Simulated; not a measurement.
The calculation used an electronic-structure code, DFT PBE, scalar-relativistic, plane waves, PAW. Settings: cutoff 420 eV, Γ-centred meshes spaced at most about 0.3 Å⁻¹, and about 0.25 Å⁻¹ or finer for metals (2π included), Gaussian smearing. No spin polarisation.

These are static total energies at zero pressure.

Two relaxed structures of OsRuC4N4:

1.

```cif
data_structure
_symmetry_space_group_name_H-M 'P-43m'
_symmetry_Int_Tables_number 215
_cell_length_a 5.7563
_cell_length_b 5.7563
_cell_length_c 5.7563
_cell_angle_alpha 90.000
_cell_angle_beta 90.000
_cell_angle_gamma 90.000
_cell_volume 190.73
loop_
_atom_site_label
_atom_site_type_symbol
_atom_site_symmetry_multiplicity
_atom_site_Wyckoff_symbol
_atom_site_fract_x
_atom_site_fract_y
_atom_site_fract_z
_atom_site_occupancy
Ru1 Ru 1 a 0.00000 0.00000 0.00000 1
Os1 Os 1 b 0.50000 0.50000 0.50000 1
C1 C 4 e 0.19027 0.19027 0.19027 1
N1 N 4 e 0.31174 0.31174 0.31174 1
```

2.

```cif
data_structure
_symmetry_space_group_name_H-M 'P-43m'
_symmetry_Int_Tables_number 215
_cell_length_a 5.7723
_cell_length_b 5.7723
_cell_length_c 5.7723
_cell_angle_alpha 90.000
_cell_angle_beta 90.000
_cell_angle_gamma 90.000
_cell_volume 192.33
loop_
_atom_site_label
_atom_site_type_symbol
_atom_site_symmetry_multiplicity
_atom_site_Wyckoff_symbol
_atom_site_fract_x
_atom_site_fract_y
_atom_site_fract_z
_atom_site_occupancy
Ru1 Ru 1 b 0.50000 0.50000 0.50000 1
Os1 Os 1 a 0.00000 0.00000 0.00000 1
C1 C 4 e 0.19019 0.19019 0.19019 1
N1 N 4 e 0.31088 0.31088 0.31088 1
```

Question: Which arrangement of the elements on these sites is preferred, and by what margin?

Answer: Cell 2 is lower, by 46 meV/atom. The two share one framework of sites and differ in which element sits where. Cell 1 has space group P-43m (No. 215), 19.1 Å³/atom and no gap on its mesh; cell 2 has space group P-43m (No. 215), 19.2 Å³/atom and no gap. The shortest distance is 1.21 Å (C–N) in cell 1 and 1.21 Å (C–N) in cell 2. Even the lower one lies +0.69 eV/atom against the reference forms of the elements (uncorrected), so neither is stable at this level. In cell 1, around Ru lie 4 C at 1.90 Å; Os is surrounded by 4 N at 1.88 Å; C has 1 N at 1.21 Å and 1 Ru at 1.90 Å; around N lie 1 C at 1.21 Å and 1 Os at 1.88 Å. In cell 2, Ru is surrounded by 4 N at 1.89 Å; around Os lie 4 C at 1.90 Å; C has 1 N at 1.21 Å and 1 Os at 1.90 Å; N is surrounded by 1 C at 1.21 Å and 1 Ru at 1.89 Å. Both come from invented guesses.

These runs have no spin–orbit coupling, which can matter for Os. Cells relaxed within their symmetry can be saddle points.
